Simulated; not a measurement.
## YSe in the rocksalt structure

The computed numbers are results of PBE, scalar-relativistic (no spin polarisation) in a plane-wave PAW code at 420 eV, Γ-centred 7×7×7 mesh, 0.05 eV Gaussian smearing; PAW files: the program's generated set soft_2.

```yaml
crystal:
  lattice:
    - [0.00000, 5.76984, 5.76984]
    - [2.88492, 0.00000, 2.88492]
    - [2.88492, 2.88492, 0.00000]
  atoms:
    - { symbol: Y, position: [0.25000, 0.50000, 0.50000] }
    - { symbol: Se, position: [0.00000, 0.00000, 0.00000] }
    - { symbol: Y, position: [0.75000, 0.50000, 0.50000] }
    - { symbol: Se, position: [0.50000, 0.00000, 0.00000] }
```

The compound is reported in the structure type of the start.

The cell above (space group Fm-3m at a tolerance of 0.05 Å) comes from a relaxation within its symmetry on a finer mesh. All atoms were then moved at random (spread 0.10 Å) and the cell was relaxed without symmetry.

Question: Is the structure a local minimum under this test?

Answer: It returns: the energy ends within 0.1 meV/atom of the undisturbed cell and space group Fm-3m is found again (tolerance 0.05 Å). The test covers only distortions that fit this cell.

The k-mesh is coarse, so small energy differences aren't converged.

Wall-clock times with 4 atoms in the input, where recorded: PBE single point, 3.1 s; PBE cell relaxation, 1.8 min. They ran on 2 threads of Arm Neoverse V2. Each time covers all that its run computed. The hosts were shared, so the times are rough. The program was a development build.
